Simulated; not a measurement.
## Calculated ³³S NMR of the central transition for GeS2 at a changed volume

Cell: a structure deposited in the COD, relaxed with PBE at fixed cell and then changed (volume scaled by 1.02, ions relaxed).

```cif
data_GeS2
_symmetry_space_group_name_H-M 'Fdd2'
_symmetry_Int_Tables_number 43
_cell_length_a 11.7372
_cell_length_b 22.4880
_cell_length_c 6.9054
_cell_angle_alpha 90.000
_cell_angle_beta 90.000
_cell_angle_gamma 90.000
loop_
_atom_site_label
_atom_site_type_symbol
_atom_site_symmetry_multiplicity
_atom_site_Wyckoff_symbol
_atom_site_fract_x
_atom_site_fract_y
_atom_site_fract_z
Ge1 Ge 8 a 0.0000 0.0000 0.9951
Ge3 Ge 16 b 0.6237 0.8615 0.5119
S7 S 16 b 0.5471 0.4250 0.7959
S11 S 16 b 0.6616 0.5195 0.1578
S15 S 16 b 0.5587 0.3718 0.3148
```

One atom of each set is listed; the run and its k-mesh use a cell of 18 atoms with edges of 11.76, 6.81, 12.68 Å.

The numbers come from a DFT calculation (PBE, plane waves and PAW, scalar-relativistic, 420 eV cutoff, Γ-centred 6×6×6 k-points, Fermi–Dirac smearing 0.02 eV).

³³S has I = 3/2 and Q = -69.40 mb (Pyykkö 2018); at 21.1 T its Larmor frequency is ν₀ = 69.0 MHz. Only the quadrupole interaction is simulated: positions count from each site's isotropic chemical shift, and shift anisotropy, dipolar and J coupling are left out.

(1) What does the ³³S spectrum (static powder) show for each site?

Results:

(1) 

```json
{"site": "S7", "first shell": "2 Ge at 2.25 Å, angle 100°", "C_Q (MHz)": "32.0", "η": "0.42", "P_Q (MHz)": "32.9", "δ_QIS (ppm)": "-5690", "breadth (kHz)": "2659"}
{"site": "S11", "first shell": "2 Ge at 2.23–2.25 Å, angle 101°", "C_Q (MHz)": "34.0", "η": "0.44", "P_Q (MHz)": "35.0", "δ_QIS (ppm)": "-6434", "breadth (kHz)": "3029"}
{"site": "S15", "first shell": "2 Ge at 2.23–2.24 Å, angle 101°", "C_Q (MHz)": "32.6", "η": "0.39", "P_Q (MHz)": "33.4", "δ_QIS (ppm)": "-5842", "breadth (kHz)": "2692"}
```

δ_QIS = −(ν_Q²/30ν₀²)[I(I+1) − 3/4](1 + η²/3) × 10⁶ ppm with ν_Q = 3|C_Q|/[2I(2I−1)]; it falls as 1/B₀² in ppm, and the breadth as 1/B₀ in kHz.

At S7, S11 and S15 V_zz stands upright on the plane of its two bonds (within 4°) in each case.

With ν_Q/ν₀ up to 0.25, terms beyond second order are no longer negligible.

The database positions were far from equilibrium, so the relaxed structure may not be the compound's real one.

Time and hardware: the run behind this (18 atoms in its input) took 95 s of wall time on 4 threads of Intel Xeon Platinum 8488C (Sapphire Rapids). Launch command: `dft run input.yaml --threads 4 --pin off --max-ram 8192MiB --backend cpu --events-out ev --progress --plain --runs-dir out`. The host was shared with other jobs. The program was a development build.
